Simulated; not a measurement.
Theory: DFT PBE, scalar-relativistic, plane waves, PAW. All cells share a 420 eV cutoff and Γ-centred k meshes spaced at most about 0.3 Å⁻¹ (about 0.25 or finer for metals, 2π included). Spin is collinear.

All energies are static (0 K, no zero-point motion).

Compare these two cells of LuPd2O2, each relaxed at this level.

A. (parallel moments up to 0.5 μB) Space group P-3m1 (No. 164), trigonal, a = 3.311 Å, c = 7.687 Å. Lu has 6 O at 2.22 Å, 6 Lu at 3.31 Å and 6 Pd at 3.51 Å; Pd has 3 Pd at 2.63 Å, 3 O at 2.64 Å, 6 Pd at 3.31 Å and 3 Lu at 3.51 Å; O has 3 Lu at 2.22 Å and 3 Pd at 2.64 Å.

B. (parallel moments up to 0.4 μB) Space group P4/mmm (No. 123), tetragonal, a = 3.172 Å, c = 8.177 Å. Lu has 4 O at 2.24 Å and 8 Pd at 3.15 Å; Pd has 1 O at 1.88 Å, 1 O at 2.21 Å and 4 Lu at 3.15 Å; O on its first site is surrounded by 2 Pd at 2.21 Å and 4 Lu at 2.24 Å; O on its second site is surrounded by 2 Pd at 1.88 Å.

Question: Which form is favoured at zero pressure, and by what margin per atom?

Answer: A is lower, by 0.39 eV/atom. A has space group P-3m1 (No. 164), 14.6 Å³/atom and no gap on its mesh; B has space group P4/mmm (No. 123), 16.5 Å³/atom and no gap. Counting O atoms around Lu and Pd (those within 1.25 times the shortest such distance or 1.15 times the sum of covalent radii; a plus sign parts nearer from farther groups; the shortest distance is added where it is long for a bond), A has Lu 6, Pd 3 from 2.6 Å and B has Lu 4, Pd 1+1. The denser one is the lower, and pressure would at first widen the difference. Both come from invented guesses.

Another magnetic order may lie lower. Cells relaxed within their symmetry can be saddle points.
